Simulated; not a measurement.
## LuN: how much do the potentials matter?

LuN in the rock-salt structure, in a typed cell, not relaxed.

```xyz
2
Lattice="0.0000 2.3800 2.3800 2.3800 0.0000 2.3800 2.3800 2.3800 0.0000" Properties=species:S:1:pos:R:3 pbc="T T T"
Lu    0.0000    0.0000    0.0000
N     2.3800    2.3800    2.3800
```

Computed with an electronic-structure code (plane-wave DFT, scalar-relativistic): PBE; k mesh 6×6×6; Fermi–Dirac smearing of 0.1 eV; no spin. Phonons (finite displacements in cells commensurate with each q) are harmonic and in cm⁻¹; i marks an unstable mode. Zone-centre lists hold the optical modes without the non-analytic term.

Caveats: coarse k mesh.

The reference is the run on all-electron PAW datasets (no frozen core) at 440 eV and 13.48 Å³ an atom: top Γ mode (cm⁻¹) 205; lowest mode at X = [0.5, 0, 0.5] (cm⁻¹) 112; top mode at X = [0.5, 0, 0.5] (cm⁻¹) 469.

Problem. The same calculation was made on the program generated PAW, the program hand-made PAW, JTH PAW, PseudoDojo norm-conserving, norm-conserving. How far do the results move?

Solution. 
```json
{"potentials": "unnamed code generated PAW", "cutoff (eV)": "420", "top Γ mode (cm⁻¹)": "205", "lowest mode at X = [0.5, 0, 0.5] (cm⁻¹)": "112", "top mode at X = [0.5, 0, 0.5] (cm⁻¹)": "470"}
{"potentials": "unnamed code hand-made PAW", "cutoff (eV)": "870", "top Γ mode (cm⁻¹)": "205", "lowest mode at X = [0.5, 0, 0.5] (cm⁻¹)": "112", "top mode at X = [0.5, 0, 0.5] (cm⁻¹)": "469"}
{"potentials": "JTH PAW", "cutoff (eV)": "1320", "top Γ mode (cm⁻¹)": "265", "lowest mode at X = [0.5, 0, 0.5] (cm⁻¹)": "123", "top mode at X = [0.5, 0, 0.5] (cm⁻¹)": "491"}
{"potentials": "PseudoDojo norm-conserving", "cutoff (eV)": "1361", "top Γ mode (cm⁻¹)": "205", "lowest mode at X = [0.5, 0, 0.5] (cm⁻¹)": "111", "top mode at X = [0.5, 0, 0.5] (cm⁻¹)": "470"}
{"potentials": "norm-conserving", "cutoff (eV)": "1361", "top Γ mode (cm⁻¹)": "207", "lowest mode at X = [0.5, 0, 0.5] (cm⁻¹)": "112", "top mode at X = [0.5, 0, 0.5] (cm⁻¹)": "470"}
```

The largest move among the frequencies in the table is 60.2 cm⁻¹, in the top Γ mode on JTH PAW.
